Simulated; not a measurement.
Suppose LuN takes space group Immm (No. 71), with Lu on 4j; N on 4h.

Theory: DFT PBE, scalar-relativistic, plane waves, PAW. Cutoff 420 eV, Γ-centred mesh, Gaussian smearing, no spin polarisation.

The zero of energy is the elements' standard structures at the same level (N₂ as a molecule); no fitted shifts are applied.

Question: Which cell and coordinates does it relax to?

Answer:

Space group Immm (No. 71). a = 3.316 Å, b = 5.838 Å, c = 5.888 Å, α = 90.00°, β = 90.00°, γ = 90.00°
```tsv
atom	site	symmetry	x	y	z
Lu	4j	mm2	0.5000	0.0000	0.7333
N	4h	m2m	0.0000	0.7699	0.5000
```

Lu has 2 N at 2.22 Å, 4 N at 2.54 Å and 1 Lu at 2.75 Å; around N lie 2 Lu at 2.22 Å, 4 Lu at 2.54 Å and 1 N at 2.69 Å. Another local minimum with the same sites may exist.

Question: Where does its energy lie, and is it a metal?

Answer: The energy over the elements is −1.14 eV/atom. The gap on the 16×16×16 mesh of the 4-atom cell is 0 eV (the bands overlap slightly). Whether it is stable depends on the other phases of the system, which aren't compared here.

The last run used Gaussian smearing of 0.10 eV. The zero gap may come from the functional, which often closes small gaps, or the cell may be a true semimetal. A structure relaxed within its symmetry needn't be a true minimum.

Wall time of the runs with 4 atoms in the input, where recorded: PBE single point, 4 s; PBE cell relaxation (2 runs), 38 s to 3.7 min each. They ran on one thread of Intel Xeon 6975P-C (Granite Rapids). The times give a sense of scale, and aren't a controlled comparison. The hosts were shared, and the program was a development build.
